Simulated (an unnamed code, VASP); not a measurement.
# Cross-check of CaO between VASP and the unnamed code, part 2 of 2

Wanted: the spread between two codes on one cell, functional and k mesh. The cell is taken from a series of runs on this material, whose earlier steps may have relaxed, scaled, displaced or heated it; both programs get it as it stands.

VASP 6.6.1 and the unnamed code.

So far. Step 2 (VASP: single point, HSE06): The run ends at a pressure of -1.53 GPa.

## 3. The unnamed code: single point, HSE06

Level of this step: the unnamed code beside VASP: Kohn-Sham DFT, plane waves, HSE06 (unnamed code).

The unnamed code runs on its PAW soft_1 files.

The same cell, functional, mesh and smearing now go to the unnamed code.

Input file input.yaml:

```yaml
crystal:
  lattice:
    - [3.47172727, 0.0, 0.0]
    - [0.0, 3.47172727, 0.0]
    - [0.0, 0.0, 4.6975286216]
  atoms:
    - { symbol: Ca, position: [0.0, 0.0, 0.0] }
    - { symbol: Ca, position: [0.5, 0.5, 0.5] }
    - { symbol: O, position: [1.0, 0.0, 0.5] }
    - { symbol: O, position: [0.5, 0.5, 1.0] }
kpoints:
  mp_grid: { grid: [6, 6, 4] }
scf:
  occupations: { method: fermi_dirac, width: 0.02 }
hamiltonian:
  xc: hse06
  pseudopotentials: { kind: paw, paw: { folder: soft_1 } }
basis:
  ecutwfc: 600
output:
  forces: true
  stress: true
  write_density: true
  write_potential: true
  elf: true
  volumetric_format: npy
```

The run is started by

```sh
dft run input.yaml --threads 8 --pin off --max-ram 18432MiB --backend cpu --events-out ev --progress --plain --runs-dir out
```

Numbers of over 12 decimals in the logs are rounded to 6 here.

The program printed:

```text
Warning: output.stress: scf.convergence.dr2_threshold = 1e-7 eV (the SCF's general default) is looser than the 4e-10 eV advised for a printed stress (1e-10 eV for each atom of the cell: 4). What an SCF threshold leaves in a stress goes as its square root, and in the free energy as the threshold itself, and one threshold admits the most on a small cell: [figures from the program's tests cut] Set scf.convergence.dr2_threshold to 4e-10 eV or tighter. The threshold is an SCF's pass mark: one that does not reach it within its budget of iterations ends unconverged, or closes short of it on a stop that the run arms, and scf.convergence.dr2_threshold's page says what that costs each kind of run
Warning: output.stress: scf.exx.energy_threshold = 1e-6 eV is looser than the 4e-8 eV advised for a stress under a hybrid functional (1e-8 eV for each atom of the cell: 4). Every SCF of the exchange loop can meet its threshold on dr2 while the loop round them stops early: no threshold on dr2 bounds what that leaves in the stress. Set scf.exx.energy_threshold to 4e-8 eV or tighter. The threshold is the loop's pass mark: a loop that does not reach it within its budget of cycles ends unconverged, and scf.exx.energy_threshold's page has the law
Engine: dft, aarch64-unknown-linux-gnu
Pseudopotentials: kind: paw
Pseudopotential: Ca, paw, valence charge 10, recommended cutoff 420 eV (normal), soft_1/Ca.paw
Pseudopotential: O, paw, valence charge 6, recommended cutoff 420 eV (normal), soft_1/O.paw
Functional definition: HSE06
  parameter a = 0.25
  parameter omega = 0.11/bohr
  exchange = pbe_x - a*pbe_x_sr(omega) + a*exact_x_sr(omega)
  correlation = pbe_c
Crystal: 4 atoms, lattice volume = 56.619 Å³
Basis set: ecut = 600 eV, 1883 PW (Γ), exchange–correlation on 60×60×80 points (8 copies of the dense FFT grid, shifted against one another)
Bands: 20, of which v1, the nominal top of the filled ones, is band 16 counted from 1 (15 counted from 0)
Symmetry: 32 space group operations
Space group: I4/mmm (ITA 139), of the structure as read, at distance tolerance 3.8e-5 Å
k-points: 30 of 144
Non-local potential: Ca, projectors of the file, l = 0: 3, l = 1: 2, l = 2: 2
Non-local potential: O, projectors of the file, l = 0: 2, l = 1: 2, l = 2: 1
PAW form: soft (Blöchl's): semilocal exchange-correlation on the pseudo side does not see the compensation charge
PAW frozen core: Ca, regenerated for the run's functional, and the local potential with it (the file was generated under x = pbe(κ = 0.804, μ = 0.219515), c = pbe(β = 0.066725))
PAW frozen core: O, regenerated for the run's functional, and the local potential with it (the file was generated under x = pbe(κ = 0.804, μ = 0.219515), c = pbe(β = 0.066725))
PAW one-centre angular grid: Ca, 110 points (default); XC on 64 Gauss nodes
PAW one-centre angular grid: O, 110 points (default); XC on 96 Gauss nodes
Initial density: superposition of atomic densities (chi_scale 0.1, normalization cell, long waves kept (reshape's long-wave potential 0.00 eV rms))
Initial wavefunctions: pseudopotential atomic-orbital guess
Functional: x = pbe(κ = 0.804, μ = 0.219515), c = pbe(β = 0.066725), warm-up for x = pbe(κ = 0.804, μ = 0.219515) + 0.25 (exact − pbe) at short range (hse, ω = 0.207870 Å⁻¹), c = pbe(β = 0.066725); HSE06 as pw.x's `hse` composes it (authors' and Libxc's form: `xc: wpbeh`)
SCF iter   1: F=—  HF=-4776.604085 eV  |F-HF|=—  |Δ(HF+E_count)|=         —  Δρ=1.02e-1  dr2=5.37e0  ethr=1.00e-1  ⟨swp⟩=7.6  Hψ=2210  notcnv=0
preconditioner: auto → none  [insulator: Δε(μ)=2.431 eV  Ē_g=16.925 eV  σ=0.020 eV  W_gap=1.00  n_scr=14 (ndim 8)  ℏωp=26.1 eV  f_vac=0.000  D(μ)=0.00/eV (n_scr^D=0)]
iter 2 solved again at ethr=1.48e-3 eV; its pass at ethr=1.68e-2 eV (dr2=4.74e-1 eV) is discarded
SCF iter   2: F=—  HF=-4775.407673 eV  |F-HF|=—  |Δ(HF+E_count)|=    1.20e0  Δρ=2.83e-2  dr2=4.73e-1  ethr=1.48e-3  ⟨swp⟩=4.1  Hψ=3136  notcnv=0  defer=26
SCF iter   3: F=—  HF=-4775.390279 eV  |F-HF|=—  |Δ(HF+E_count)|=   1.74e-2  Δρ=1.14e-2  dr2=7.00e-2  ethr=1.48e-3  ⟨swp⟩=3.6  Hψ=1339  notcnv=0  defer=11
SCF iter   4: F=—  HF=-4775.432128 eV  |F-HF|=—  |Δ(HF+E_count)|=   4.18e-2  Δρ=2.56e-3  dr2=3.59e-3  ethr=2.19e-4  ⟨swp⟩=5.7  Hψ=1774  notcnv=0  defer=26
SCF iter   5: F=-4775.432234 eV  HF=-4775.432319 eV  |F-HF|=8.53e-5  |Δ(HF+E_count)|=   1.91e-4  Δρ=4.39e-4  dr2=1.26e-4  ethr=1.12e-5  ⟨swp⟩=4.7  Hψ=1659  notcnv=0  defer=49
SCF 1 stopped early in 5 iterations: F = -4775.432234 eV  dr2 = 1.26e-4
  greatest PAW one-centre occupation: 0.995 electrons in one spin orbital (limit 2), on the Ca atom at site 1 (counted from 0), in its partial waves of l = 0
Initial density: handed on by an earlier stage of this run
Initial wavefunctions: those handed on with the density
Functional: x = pbe(κ = 0.804, μ = 0.219515) + 0.25 (exact − pbe) at short range (hse, ω = 0.207870 Å⁻¹), c = pbe(β = 0.066725); HSE06 as pw.x's `hse` composes it (authors' and Libxc's form: `xc: wpbeh`)
Exchange kernel: α = 0.2500, screened, ω = 0.2079 Å⁻¹, Wigner–Seitz truncation, v(0) = 1045.2431 eV·Å³, q-mesh 6×6×4, nearest image of the exchange supercell L = 18.79 Å, pair-density grid 24×24×30, without the augmentation charges, whose exchange is taken in its separable form by FFT convolution over the k-point mesh (sized by the pseudopotential files, 30×30×40 at the most), smooth part of the exact exchange by density-matrix convolution
Frozen-core exchange: fock
SCF iter   1: F=—  HF=-4776.586795 eV  |F-HF|=—  |Δ(HF+E_count)|=         —  Δρ=8.84e-3  dr2=7.16e-2  ethr=3.93e-6  ⟨swp⟩=8.4  Hψ=2969  notcnv=0
preconditioner: auto → none  [insulator: Δε(μ)=5.363 eV  Ē_g=19.630 eV  σ=0.020 eV  W_gap=1.00  n_scr=14 (ndim 8)  ℏωp=26.1 eV  f_vac=0.000  D(μ)=0.00/eV (n_scr^D=0)]
SCF iter   2: F=—  HF=-4776.565121 eV  |F-HF|=—  |Δ(HF+E_count)|=   2.17e-2  Δρ=3.29e-3  dr2=7.68e-3  ethr=3.93e-6  ⟨swp⟩=5.1  Hψ=2300  notcnv=0
SCF iter   3: F=—  HF=-4776.579430 eV  |F-HF|=—  |Δ(HF+E_count)|=   1.43e-2  Δρ=9.99e-4  dr2=5.43e-4  ethr=3.93e-6  ⟨swp⟩=4.9  Hψ=2141  notcnv=0  defer=3
SCF iter   4: F=—  HF=-4776.579325 eV  |F-HF|=—  |Δ(HF+E_count)|=   1.05e-4  Δρ=1.77e-4  dr2=3.89e-5  ethr=1.39e-6  ⟨swp⟩=3.1  Hψ=1329  notcnv=0  defer=1
SCF iter   5: F=—  HF=-4776.579609 eV  |F-HF|=—  |Δ(HF+E_count)|=   2.84e-4  Δρ=3.23e-4  dr2=3.61e-5  ethr=5.54e-8  ⟨swp⟩=5.0  Hψ=2035  notcnv=0  defer=1
SCF iter   6: F=-4776.579601 eV  HF=-4776.579599 eV  |F-HF|=1.77e-6  |Δ(HF+E_count)|=   1.00e-5  Δρ=2.31e-5  dr2=4.84e-7  ethr=5.54e-8  ⟨swp⟩=4.0  Hψ=1480  notcnv=0
SCF 2 stopped early in 6 iterations: F = -4776.579601 eV  dr2 = 4.84e-7
  greatest PAW one-centre occupation: 0.996 electrons in one spin orbital (limit 2), on the Ca atom at site 1 (counted from 0), in its partial waves of l = 0
hybrid outer 1: dexx = +1.891e-2 eV, tail = 1.69e-5 eV
Exchange kernel: α = 0.2500, screened, ω = 0.2079 Å⁻¹, Wigner–Seitz truncation, v(0) = 1045.2431 eV·Å³, q-mesh 6×6×4, nearest image of the exchange supercell L = 18.79 Å, pair-density grid 24×24×30, without the augmentation charges, whose exchange is taken in its separable form by FFT convolution over the k-point mesh (sized by the pseudopotential files, 30×30×40 at the most), smooth part of the exact exchange by density-matrix convolution
Frozen-core exchange: fock
SCF iter   1: F=—  HF=-4776.579506 eV  |F-HF|=—  |Δ(HF+E_count)|=         —  Δρ=3.62e-5  dr2=1.94e-7  ethr=2.64e-7  ⟨swp⟩=6.9  Hψ=1692  notcnv=0
preconditioner: auto → none  [insulator: Δε(μ)=5.164 eV  Ē_g=19.597 eV  σ=0.020 eV  W_gap=1.00  n_scr=14 (ndim 8)  ℏωp=26.1 eV  f_vac=0.000  D(μ)=0.00/eV (n_scr^D=0)]
SCF iter   2: F=—  HF=-4776.579506 eV  |F-HF|=—  |Δ(HF+E_count)|=   3.70e-7  Δρ=1.05e-5  dr2=1.59e-8  ethr=5.58e-10  ⟨swp⟩=5.0  Hψ=2099  notcnv=0  defer=4
SCF iter   3: F=-4776.579506 eV  HF=-4776.579506 eV  |F-HF|=4.33e-9  |Δ(HF+E_count)|=   7.70e-9  Δρ=4.83e-6  dr2=4.84e-9  ethr=3.91e-11  ⟨swp⟩=3.1  Hψ=1258  notcnv=0  defer=15
SCF 3 converged in 3 iterations: F = -4776.579506 eV  dr2 = 4.84e-9
  Residual-converged pass: ⟨swp⟩=3.0  Hψ=1302  notcnv=0  max |occ|·‖R‖ = 2.4e-6 eV (tolerance 2.4e-6 eV)  dr2=4.86e-9  dr2_onsite=3.32e-10  max |Δocc| = 0.0e0
hybrid outer 2: dexx = +2.513e-7 eV, tail = 1.30e-8 eV, Δε = 1.40e-3 eV (about 4.56e-5 eV left of the loop's levels)
hybrid SCF converged: 2 outer / 9 inner (+5 warm-up), last move |dexx| = 2.51e-7 eV, tail = 1.30e-8 eV
Stability not checked: this state was not tested for a lower state beside it, because the functional holds exact exchange (a hybrid, or Hartree-Fock), whose exchange loop this test does not read (fock_operator; see scf.lower_state_search)
Free energy (F): -4776.579506 eV
Frozen-core exchange: fock
Harris-Foulkes:  -4776.579506 eV  (|F-HF|=4.33e-9)
Internal energy: -4776.579506 eV  (E = F + TS)
E sigma→0 (E₀):  -4776.579506 eV
Fermi energy:    9.056132 eV
--- Per-component energies (eV) ---
  E_band       = -273.357652
  E_kinetic    = 851.756283
  E_local      = -1805.121283  (includes V_loc(G=0)·N_el)
  E_nonlocal   = 281.423965
  E_hartree    = 599.721961
  E_xc         = -322.904444
  E_vxc        = -401.807224  (∫ρ·V_xc dr)
  E_exx        = -96.510931  (= α·E_x^exact, valence–valence)
  E_paw        = -2040.818759  (= ΣΔE_a)
  E_vpaw       = -206.031760  (= ΣTr[D̂ρ^β])
  E_aug_tail   = 0.000375  (compensation charges beyond the density's cutoff)
  E_ewald      = -2243.768911
  E_core_change = -0.357770  (= ΣΔE_core)
  E_smearing   = -0.000000  (= −TS)
  E_closure    = 0.000008  (closes the sum)
  Σ components = -4776.579506   (vs F -4776.579506, Δ=0.00e0)
--- Forces (eV/Å), atoms counted from 1 ---
  atom   1  Ca     0.00000000    -0.00000000    -0.00000000
  atom   2  Ca     0.00000000    -0.00000000    -0.00000000
  atom   3  O      0.00000000    -0.00000000    -0.00000000
  atom   4  O      0.00000000     0.00000000    -0.00000000
  max |Σ_I F_I| component: 1.53e-28 eV/Å
--- Stress (GPa, compression-positive) ---
       -4.442976       0.000000      -0.000000
        0.000000      -4.442976       0.000000
       -0.000000       0.000000       2.203479
  P = ⅓ Tr σ = -2.2275 GPa (-22.275 kbar)
--- Band table (eV; the first three rows and the last of 30) ---
  k-point 0: bands = [... 12 lower, 5.9322, 6.4074, 6.4074, 6.4736, 11.6370, 12.4419]
  k-point 1: bands = [... 12 lower, 5.9367, 5.9367, 6.2563, 6.2563, 11.9669, 13.1106]
  k-point 2: bands = [... 12 lower, 6.0268, 6.0268, 6.0268, 6.0268, 12.8896, 12.8896]
  k-point 29: bands = [... 12 lower, 5.2113, 5.2113, 5.2113, 5.2113, 14.7929, 14.7929]
  guard bands above this table: 2 of the run's 20 bands. The solve was not asked for them (output.publish_guard_bands: true or output.eigenvalues: true publishes all)
```

Together with a second run for the bands (not shown), it took 9.7 min on 8 threads of Arm Neoverse N1, shared host.

The run ends at a pressure of -2.23 GPa.

## 4. Comparison

Known differences besides the potentials themselves: exact exchange at q = 0 is treated differently, which shows on coarse meshes; VASP keeps PBE cores, the unnamed code makes them for the functional; the cutoff is 600 eV in the unnamed code and 520 eV in VASP; VASP takes a coarser grid for exact exchange (PRECFOCK = Fast). Total energies have different zeros and are not compared.

Both answers:

```
              quantity  unnamed  VASP  difference
        pressure (GPa)   -2.23  -1.53       -0.69
gap on the k mesh (eV)   5.163  5.145      +0.018
```

A gap on the mesh is an upper bound, since the band edges may lie between its points.

## 5. Summary of results

```yaml
difference_in_gap_on_the_k_mesh_single_point_hse06: 0.018 eV
difference_in_pressure_single_point_hse06: -0.69 GPa
```

**Reading.** The difference in pressure is -0.69 GPa (single point, HSE06), within the 1 GPa picked in this series as the mark of a large difference. How closely two codes agree says nothing of how well the functional describes the real material.

[Lines on the potential files, build, host, timing and source positions are cut from VASP's logs without a mark.]

[Logs are printed without paths, hosts, clocks, repeated set-up lines and the standing remarks that a program may print on its own settings, such as how far it seeks lower states.]

[Hosts, paths, dates, database ids (printed as entryN), source tags and the programs' standing remarks are cut or masked in the printed files.]

[VASP runs that did not converge can be left out without a line of their own.]
